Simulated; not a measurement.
Theory: DFT PBE, scalar-relativistic, plane waves, PAW. Several structures of PdPtSe₂ from a search were relaxed, and the powder pattern of one of them was computed from 10° to 70° in 2θ (λ = 1.5406 Å).

Cu Kα1 powder pattern (kinematic, no thermal factors).
2θ (°) (relative intensity): 15.44 (12), 26.27 (57), 30.61 (37), 31.17 (5), 41.21 (100), 46.36 (52), 49.15 (5), 54.07 (8), 55.12 (9), 56.58 (7), 56.92 (6), 63.74 (27), 65.01 (6)

**Question.** Which structure gives it?
A.

```cif
data_structure
_symmetry_space_group_name_H-M 'Pmmm'
_symmetry_Int_Tables_number 47
_cell_length_a 3.7158
_cell_length_b 3.7242
_cell_length_c 6.4739
_cell_angle_alpha 90.000
_cell_angle_beta 90.000
_cell_angle_gamma 90.000
_cell_volume 89.59
loop_
_atom_site_label
_atom_site_type_symbol
_atom_site_symmetry_multiplicity
_atom_site_Wyckoff_symbol
_atom_site_fract_x
_atom_site_fract_y
_atom_site_fract_z
_atom_site_occupancy
Pd1 Pd 1 e 0.00000 0.50000 0.00000 1
Pt1 Pt 1 d 0.50000 0.00000 0.50000 1
Se1 Se 2 q 0.00000 0.00000 0.25200 1
```

B.

```cif
data_structure
_symmetry_space_group_name_H-M 'Amm2'
_symmetry_Int_Tables_number 38
_cell_length_a 3.7408
_cell_length_b 7.0919
_cell_length_c 7.1720
_cell_angle_alpha 90.000
_cell_angle_beta 90.000
_cell_angle_gamma 90.000
_cell_volume 190.27
loop_
_atom_site_label
_atom_site_type_symbol
_atom_site_symmetry_multiplicity
_atom_site_Wyckoff_symbol
_atom_site_fract_x
_atom_site_fract_y
_atom_site_fract_z
_atom_site_occupancy
Pd1 Pd 2 a 0.00000 0.50000 0.87073 1
Pt1 Pt 2 b 0.50000 0.50000 0.19555 1
Se1 Se 4 d 0.00000 0.72175 0.16288 1
```

C.

```cif
data_structure
_symmetry_space_group_name_H-M 'P-3m1'
_symmetry_Int_Tables_number 164
_cell_length_a 3.9140
_cell_length_b 3.9140
_cell_length_c 5.7334
_cell_angle_alpha 90.000
_cell_angle_beta 90.000
_cell_angle_gamma 120.000
_cell_volume 76.07
loop_
_atom_site_label
_atom_site_type_symbol
_atom_site_symmetry_multiplicity
_atom_site_Wyckoff_symbol
_atom_site_fract_x
_atom_site_fract_y
_atom_site_fract_z
_atom_site_occupancy
Pd1 Pd 1 b 0.00000 0.00000 0.50000 1
Pt1 Pt 1 a 0.00000 0.00000 0.00000 1
Se1 Se 2 d 0.66667 0.33333 0.76700 1
```

**Answer.** C. Its strongest line, at 2θ = 41.21°, has d = λ/(2 sin θ) = 2.189 Å and is the (1 0 2) reflection of the conventional P-3m1 cell with a = 3.914 Å, c = 5.733 Å. The others have their strongest lines at 17.6° (Amm2); 44.3° (Pmmm). In energy it lies 119 meV/atom above the lowest of those shown.

These are computed cells and needn't be stable.

Timing: 3 of the runs behind this (PBE cell relaxation; inputs of 4 atoms) took 24 to 87 s of wall time each, on one thread of AMD EPYC 9R45 (Zen 5). Launch command: `dft run input.yaml --threads 1 --pin off --max-ram 2560MiB --backend cpu --events-out ev --progress --plain --runs-dir out`. The hosts were shared, so the times are rough. The program was a development build.
